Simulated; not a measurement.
These are results of an electronic-structure code, DFT PBE, scalar-relativistic, plane waves, PAW, not measurements. Settings: cutoff 420 eV, Γ-centred meshes spaced at most about 0.3 Å⁻¹, and about 0.25 Å⁻¹ or finer for metals (2π included), Gaussian smearing. Collinear spin in cells that started with moments and kept them past the coarse steps, no spin elsewhere.

All energies are static (0 K, no zero-point motion).

Compare these two cells of Al₅CrN₆, each relaxed at this level.

A. (site moments Cr 2.3 μB) Space group Pmmm (No. 47), orthorhombic, a = 2.892 Å, b = 4.101 Å, c = 8.673 Å. Al on a site of symmetry mm2 is surrounded by 6 N at 2.02–2.05 Å; Al on a second site of symmetry mm2 has 6 N at 2.05 Å; Al on a site of symmetry mmm is surrounded by 6 N at 2.04–2.05 Å; Cr is surrounded by 6 N at 2.05–2.08 Å; N on a site of symmetry mmm is surrounded by 4 Al at 2.05 Å and 2 Cr at 2.05 Å; 3 more sites not described.

B. (site moments Cr 2.3 μB) Space group P4/mmm (No. 123), tetragonal, a = 2.895 Å, c = 12.261 Å. Al on a site of symmetry 4mm has 6 N at 2.04–2.06 Å; Al on a second site of symmetry 4mm has 6 N at 2.02–2.05 Å; Al on a site of symmetry 4/mmm has 6 N at 2.03–2.05 Å; around Cr lie 6 N at 2.05–2.08 Å; N on a site of symmetry 4/mmm is surrounded by 4 Cr at 2.05 Å and 2 Al at 2.06 Å; 3 more sites not described.

**Question.** Which arrangement of the elements on these sites is preferred, and by what margin?

**Answer.** They are level within the accuracy (2 meV/atom apart, with A the lower in these runs). The two share one framework of sites and differ in which element sits where. A has Al and Cr ordered on rock salt sites, space group Pmmm (No. 47), 8.6 Å³/atom and a gap of 0.29 eV on its mesh; B has Al and Cr ordered on rock salt sites, space group P4/mmm (No. 123), 8.6 Å³/atom and no gap. Counting N atoms around Al and Cr (those within 1.25 times the shortest such distance or 1.15 times the sum of covalent radii), A and B both have Al 6, Cr 6. Both come from invented guesses.

For metals, differences of a few meV/atom aren't resolved. Kohn–Sham gaps at this level usually fall short of measured ones. The magnetic state reached may not be the lowest. Cells relaxed within their symmetry can be saddle points.

Cost: of two of the runs behind this (PBE cell relaxation; inputs of 12 atoms), the shorter took 11 min of wall time and the longer 13 min, on one thread of Intel Xeon at 2.5 GHz (Skylake/Cascade Lake). Launch command: `dft run input.yaml --threads 1 --pin off --max-ram 2560MiB --backend cpu --events-out ev --progress --plain --runs-dir out`. The hosts were shared, so the times are rough. The program was a development build.
